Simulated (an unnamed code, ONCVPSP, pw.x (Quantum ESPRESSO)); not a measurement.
# pw.x on bcc H: one setting changed

Potential: optimised norm-conserving Vanderbilt (ONCV), ONCVPSP 4.0.1.1 (patched build), LDA (Perdew-Wang 92); core none, reference 1s1; waves: 1s: rc 1.55 bohr, ncon 3, nbas 8, qcut 6.2 1/bohr, 3 projectors, debl 0.7 Ha; p scattering state at 0.11 Ha: rc 1.40 bohr, ncon 3, nbas 7, qcut 5.2 1/bohr, 2 projectors, debl 1.9 Ha; local part: polynomial inside 1.00 bohr (lpopt 2, dvloc0 2 Ha); core correction: none.

The reference run (k-mesh 18³, cutoffs 35/140 Ry, Fermi–Dirac 0.01 Ry, mixing_beta 0.4, conv_thr 1e-9, no spin) gives -2.03 GPa at 2.974 Å³/atom, where all-electron LAPW gives -2.42 GPa. This run, with its own iteration cap, changes smearing to fermi, a wrong or extreme entry chosen on purpose.

```
&control
  calculation='scf', prefix='x', pseudo_dir='./', outdir='./tmp', tstress=.true., disk_io='none'
/
&system
  ibrav=0, nat=1, ntyp=1, ecutwfc=35, ecutrho=140, nbnd=7,
  occupations='smearing', smearing='fermi', degauss=0.01
/
&electrons
  conv_thr=1e-09, mixing_beta=0.4, electron_maxstep=70
/
ATOMIC_SPECIES
H 1.0 H.UPF
CELL_PARAMETERS angstrom
  -0.90592795 0.90592795 0.90592795
  0.90592795 -0.90592795 0.90592795
  0.90592795 0.90592795 -0.90592795
ATOMIC_POSITIONS crystal
H 0.0000 0.0000 0.0000
K_POINTS automatic
18 18 18 0 0 0
```

```bash
pw.x < H.scf.in > H.scf.out
```

**Question.** How does the run end?

**Answer.** It stops with "set_occupations: smearing fermi unknown".

```
Error in routine  set_occupations (1):
      smearing fermi unknown
```

Run time: one of the runs behind this, made with ONCVPSP, needed 1.7 s (wall time) on one thread of Arm Neoverse V1. The command was `oncvpsp.x < H.dat > H.out`. The host was shared with other jobs. The version of Quantum ESPRESSO was 7.5.
